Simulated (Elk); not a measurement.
# Band table of Ag (fcc type)

```
cell (Å)
  0.0000 2.1075 2.1075
  2.1075 0.0000 2.1075
  2.1075 2.1075 0.0000
atom  nuclear charge  fractional position
  1  47.00  0.0000 0.0000 0.0000
```

The cell is held at a set volume and isn't relaxed, so it needn't be at zero pressure.

Level of theory: DFT with PBE, scalar-relativistic, in Elk 11.2.3 (with local patches); a Γ-centred 16×16×16 k mesh, Fermi–Dirac smearing of 0.054 eV, R·Kmax = 7.5, lmax = 8, sphere radii Ag 2.60 bohr, no spin polarisation. all-electron APW+lo with Dirac cores.

This run: fcc structure.

Elk's basis wasn't converged run by run.

Path points, in fractions of the reciprocal vectors: Γ (0.000, 0.000, 0.000), X (0.500, 0.000, 0.500), U (0.625, 0.250, 0.625), K (0.375, 0.375, 0.750), L (0.500, 0.500, 0.500), W (0.500, 0.250, 0.750). The distance column jumps between branches of the path. Levels in eV from the Fermi level; bands 5 to 11, counted from the lowest band of the run. The gap is zero.

```
# k(1/Å) point b5 b6 b7 b8 b9 b10 b11
0.000 Γ -7.10 -4.43 -4.43 -4.43 -3.54 -3.54 16.77
0.213 - -6.90 -4.50 -4.36 -4.36 -3.61 -3.51 16.69
0.426 - -6.35 -4.69 -4.17 -4.17 -3.77 -3.42 16.51
0.639 - -5.64 -4.95 -3.85 -3.85 -3.77 -3.30 14.92
0.852 - -5.38 -5.24 -3.47 -3.47 -3.15 -2.97 13.11
1.065 - -5.55 -5.48 -3.09 -3.09 -3.02 -1.38 10.47
1.278 - -5.74 -5.64 -2.91 -2.78 -2.78 0.51 7.60
1.491 X -5.82 -5.69 -2.88 -2.67 -2.67 1.70 6.08
1.666 - -5.76 -5.63 -2.95 -2.87 -2.70 2.03 6.10
1.842 - -5.62 -5.41 -3.30 -3.12 -2.77 2.89 6.13
2.018 U -5.44 -5.07 -3.78 -3.34 -2.92 4.08 4.93
2.931 K -5.44 -5.07 -3.78 -3.34 -2.92 4.08 4.93
3.128 - -5.21 -4.68 -4.24 -3.59 -3.12 2.69 5.67
3.326 - -4.98 -4.56 -4.41 -3.77 -3.35 0.64 7.45
3.524 - -4.88 -4.73 -4.31 -3.87 -3.62 -1.10 9.30
3.721 - -5.15 -4.76 -4.23 -3.87 -3.87 -2.39 11.10
3.919 - -5.78 -4.68 -4.17 -4.09 -3.78 -3.15 13.24
4.116 - -6.45 -4.56 -4.28 -4.24 -3.68 -3.46 15.42
4.314 - -6.93 -4.47 -4.39 -4.37 -3.58 -3.53 16.60
4.512 Γ -7.10 -4.43 -4.43 -4.43 -3.54 -3.54 16.77
4.727 - -6.90 -4.47 -4.38 -4.38 -3.56 -3.56 16.42
4.942 - -6.36 -4.50 -4.28 -4.28 -3.56 -3.56 13.75
5.157 - -5.81 -4.25 -4.25 -4.17 -3.42 -3.42 10.52
5.372 - -5.69 -4.32 -4.32 -3.17 -3.17 -3.00 7.43
5.588 - -5.76 -4.40 -4.40 -2.94 -2.94 -1.32 4.69
5.803 L -5.80 -4.43 -4.43 -2.85 -2.85 -0.14 3.15
5.978 - -5.72 -4.48 -4.37 -3.09 -2.86 0.23 3.19
6.154 - -5.50 -4.61 -4.18 -3.56 -2.89 1.11 3.30
6.330 - -5.21 -4.79 -4.02 -3.90 -2.91 2.23 3.54
6.505 - -4.97 -4.93 -4.36 -3.63 -2.88 3.50 4.01
6.681 - -5.11 -4.72 -4.57 -3.52 -2.75 4.78 4.81
6.857 W -5.16 -4.64 -4.64 -3.53 -2.68 5.64 5.64
7.043 - -5.29 -5.10 -4.08 -3.39 -2.67 4.24 6.32
7.229 - -5.54 -5.43 -3.46 -3.15 -2.67 3.00 6.19
7.416 - -5.74 -5.63 -2.96 -2.92 -2.67 2.07 6.11
7.602 X -5.82 -5.69 -2.88 -2.67 -2.67 1.70 6.08
```

Timing: the Elk run behind this needed 28 s on one thread of Arm Neoverse N1. Launch command: `OMP_NUM_THREADS=1 elk`. The host was shared, so the time is rough.
